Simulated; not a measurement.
The elements of this relaxed trial crystal are hidden behind letters.

```
lattice vectors (Å)
   2.5656   -4.3863    0.0000
   2.5656    4.3863    0.0000
   0.0000    0.0000    8.9312
fractional positions
X 0.5000 0.5000 0.0000
Z 0.0000 0.5000 0.7490
Z 0.5000 0.0000 0.2510
Z 0.0000 0.0000 0.5000
Q 0.1633 0.3294 0.2558
Q 0.6706 0.8367 0.7442
Q 0.3306 0.6694 0.5000
Q 0.8338 0.1662 0.0000
Q 0.6694 0.3306 0.5000
Q 0.1662 0.8338 0.0000
Q 0.8367 0.6706 0.2558
Q 0.3294 0.1633 0.7442
```

Computed with DFT PBE, scalar-relativistic, plane waves, PAW. Cutoff 420 eV, Γ-centred 8×8×4 mesh (12-atom cell), Gaussian smearing of 0.10 eV, no spin polarisation.

| Quantity | Value |
| --- | --- |
| Space group | C222 (No. 21) |
| Conventional cell | a = 5.131 Å, b = 8.773 Å, c = 8.931 Å |
| Volume per atom | 16.75 Å³ |
| Density | 6.74 g/cm³ |
| Energy over the elements | −0.44 eV/atom |
| Gap on the 8×8×4 mesh of the 12-atom cell | 0 eV (a metal) |

Energies are uncorrected and count from the elements' standard states at the same level.

Question: X is a d-block element of period 5, Z is a d-block element of period 4 and Q is a p-block element of period 4. Which elements are they?

Answer: X = Zr, Z = Ti, Q = Ge, so the formula is ZrTi3Ge8. Density times volume gives a mean mass of 6.74 × 16.75/1.6605 = 68.0 u per atom, and this set has 68.0 u. Zr has 4 Ge at 2.73 Å, 6 Ge at 2.93–2.95 Å and 4 Ti at 3.39 Å; around Ti on a site of symmetry 2 lie 4 Ge at 2.66–2.69 Å, 6 Ge at 2.92–2.97 Å, 2 Ti at 3.38 Å and 2 Zr at 3.39 Å; Ge on a site of symmetry 1 has 1 Ti at 2.62 Å, 2 Ge at 2.65–2.71 Å, 1 Zr at 2.73 Å, 3 Ge at 2.92–2.98 Å, 3 Ti at 2.92–2.97 Å and 4 Ge at 3.33–3.43 Å; 3 more sites not described. Other sets within the hints have nearly the same mass, so mass alone doesn't settle it; this one was computed.

Symmetry constrained the relaxation, so the result can be a saddle point.

Wall times with 12 atoms in the input, where recorded: PBE single point (2 runs), 9.4 to 36 s each; PBE cell relaxation (2 runs), 56 s to 4.7 min each. They ran on 4 threads of Intel Xeon at 2.7 GHz. Launch command: `dft run input.yaml --threads 4 --pin off --max-ram 8192MiB --backend cpu --events-out ev --progress --plain --runs-dir out`. The times give a sense of scale, and aren't a controlled comparison. The hosts were shared, and the program was a development build.
